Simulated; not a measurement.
# Structure optimisation: vanadium, omega (AlB2-type)

Method: DFT, PBEsol, plane waves (420 eV) with PAW, scalar-relativistic. (PAW data from PBE, frozen cores regenerated.)

k-point mesh 9×9×12, Fermi-Dirac smearing 0.1 eV, no spin polarisation. Cell and atoms relax.

Starting structure:

```xyz
3
Lattice="4.2751 0.0000 0.0000 -2.1376 3.7024 0.0000 0.0000 0.0000 2.6206" Properties=species:S:1:pos:R:3 pbc="T T T"
V     0.0000    0.0000    0.0000
V     0.0000    2.4682    1.3103
V     2.1376    1.2341    1.3103
```

What cell does the relaxation end in?

P6/mmm with a = 4.402 Å, c = 2.352 Å (c/a = 0.534); 13.16 Å³ per atom against 13.83 at the start (-4.9 %).

How much energy does the relaxation gain?

130.0 meV per atom.

Path of the relaxation (the plane waves are chosen anew near the end, which can shift the energy a little):

```tsv
step	E − E(final) (meV/atom)	V (Å³/atom)	P (GPa)	max force (eV/Å)
0	130.01	13.827	-7.32	0.000
1	43.83	13.280	-1.46	0.000
2	0.34	13.195	-0.64	0.000
3	0.00	13.110	0.63	0.000
4	-0.06	13.163	-0.15	0.000
5	-0.07	13.153	0.00	0.000
6	0.00	13.153	0.03	0.000
7	0.00	13.155	0.00	0.000
8	0.00	13.155	0.00	0.000
```

Time and hardware: the PBEsol relaxation behind this (3 atoms in its input) took 9.5 s of wall time on 2 threads (processor not recorded). The program was a development build.
